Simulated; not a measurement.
**LuP: a single-point run**

Wanted: a converged single-point run for LuP, and a check of what comes out. The structure is shown as the input types it. The cell is built on a prototype (CsCl type) and needn't be the phase found in nature.

Program: an electronic-structure code. Level of theory: density functional or hybrid calculation with the settings of its input, plane waves (as first typed). These are calculated values, not measurements.

10 further runs of the same task are left out: 1 for a known fault of the program, 9 that didn't finish.

## Step 1: The structure to begin with

Symmetry: Pm-3m, No. 221, cubic system. Conventional cell: a = 3.393 Å, b = 3.393 Å, c = 3.393 Å, α = 90.00°, β = 90.00°, γ = 90.00°. Lu (site symmetry m-3m) is surrounded by 8 P at 2.94 Å. Around P (site symmetry m-3m) lie 8 Lu at 2.94 Å.

Structure file:

```cif
data_structure
_symmetry_space_group_name_H-M 'Pm-3m'
_symmetry_Int_Tables_number 221
_cell_length_a 3.3928
_cell_length_b 3.3928
_cell_length_c 3.3928
_cell_angle_alpha 90.000
_cell_angle_beta 90.000
_cell_angle_gamma 90.000
_cell_volume 39.05
loop_
_atom_site_label
_atom_site_type_symbol
_atom_site_symmetry_multiplicity
_atom_site_Wyckoff_symbol
_atom_site_fract_x
_atom_site_fract_y
_atom_site_fract_z
_atom_site_occupancy
Lu1 Lu 1 a 0.00000 0.00000 0.00000 1
P1 P 1 b 0.50000 0.50000 0.50000 1
```

## Step 2: The calculation

Contents of input.yaml:

```yaml
crystal:
  lattice:
    - [3.392795429, 0.0, 0.0]
    - [0.0, 3.392795429, 0.0]
    - [0.0, 0.0, 3.392795429]
  atoms:
    - { symbol: Lu, position: [0.0, 0.0, 0.0] }
    - { symbol: P, position: [0.5, 0.5, 0.5] }
kpoints:
  mp_grid: { grid: [6, 6, 6] }
hamiltonian:
  xc: pbe
scf:
  occupations: { method: fermi_dirac, width: 0.02 }
  n_extra_bands: 4
  mixing: { beta: 0.005 }
  max_iter: 98
output:
  forces: true
  stress: true
  eigenvalues: true
```

Launch:

```bash
$ dft run input.yaml --threads 4 --pin off --max-ram 3686MiB --backend cpu --events-out ev --progress --plain --runs-dir out
```

What happens when this is run?

This run ends as converged. Convergence says nothing about whether the input makes sense.

In the input, scf.mixing.beta is 0.005. The risk: mixing too weak. Here it converged all the same; such a setting changes the road, not the converged state.

The test: delete scf.mixing.beta (the default then holds).

Time and hardware: two timed runs behind this (inputs of 2 atoms) took 1.6 s of wall time each, on 4 threads (processor not recorded). Of these: PBE single point, 1.6 s. The program was a development build.
